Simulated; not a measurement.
Method: DFT PBE, scalar-relativistic, plane waves, PAW. Settings: cutoff 420 eV, Γ-centred meshes spaced at most about 0.3 Å⁻¹, and about 0.25 Å⁻¹ or finer for metals (2π included), Gaussian smearing. No spin polarisation in the final relaxations.

These are static total energies at zero pressure.

Two relaxed structures of ZrTi3N4:

A.

```xyz
8
Lattice="4.3563 0.0000 0.0000 0.0000 4.3563 0.0000 0.0000 0.0000 4.3563" Properties=species:S:1:pos:R:3 pbc="T T T"
Zr    2.1781    2.1781    2.1781
Ti    0.0000    0.0000    2.1781
Ti    2.1781    0.0000    0.0000
Ti    0.0000    2.1781    0.0000
N     2.1781    2.1781    0.0000
N     0.0000    2.1781    2.1781
N     2.1781    0.0000    2.1781
N     0.0000    0.0000    0.0000
```

B.

```xyz
8
Lattice="3.0848 0.0000 0.0000 0.0000 3.0848 0.0000 0.0000 0.0000 8.6893" Properties=species:S:1:pos:R:3 pbc="T T T"
Zr    1.5424    1.5424    0.0000
Ti    0.0000    0.0000    6.4073
Ti    0.0000    0.0000    2.2819
Ti    1.5424    1.5424    4.3446
N     0.0000    0.0000    0.0000
N     1.5424    1.5424    2.2445
N     0.0000    0.0000    4.3446
N     1.5424    1.5424    6.4448
```

Question: Which arrangement of the elements on these sites is preferred, and by what margin?

Answer: B is lower, by 11 meV/atom. The two share one framework of sites and differ in which element sits where. A has Zr and Ti ordered on rock salt sites, space group Pm-3m (No. 221), 10.3 Å³/atom and no gap on its mesh; B has Zr and Ti ordered on rock salt sites, space group P4/mmm (No. 123), 10.3 Å³/atom and no gap. Counting N atoms around Ti and Zr (those within 1.25 times the shortest such distance or 1.15 times the sum of covalent radii), A and B both have Zr 6, Ti 6. In A, Zr is surrounded by 6 N at 2.18 Å and 12 Ti at 3.08 Å; Ti is surrounded by 6 N at 2.18 Å, 4 Zr at 3.08 Å and 8 Ti at 3.08 Å; N on a site of symmetry 4/mmm is surrounded by 2 Zr at 2.18 Å and 4 Ti at 2.18 Å; 1 more site not described. In B, around Zr lie 6 N at 2.18–2.24 Å, 4 Zr at 3.08 Å and 8 Ti at 3.16 Å; around Ti on a site of symmetry 4mm lie 6 N at 2.06–2.28 Å, 8 Ti at 3.00–3.08 Å and 4 Zr at 3.16 Å; N on a site of symmetry 4/mmm is surrounded by 4 Zr at 2.18 Å and 2 Ti at 2.28 Å; 3 more sites not described. Both come from invented guesses.

The k mesh leaves some 4 meV/atom of noise in the energy of each metallic cell. With atoms moved at random, P4/mmm came back. Other cells relaxed within their symmetry can be saddle points.

Time and hardware: of two of the runs behind this (PBE cell relaxation; inputs of 8 atoms), the shorter took 48 s of wall time and the longer 2.1 min, on one thread of Intel Xeon Platinum 8259CL (Skylake/Cascade Lake). Launch command: `dft run input.yaml --threads 1 --pin off --max-ram 2560MiB --backend cpu --events-out ev --progress --plain --runs-dir out`. The hosts were shared, and the program was a development build.
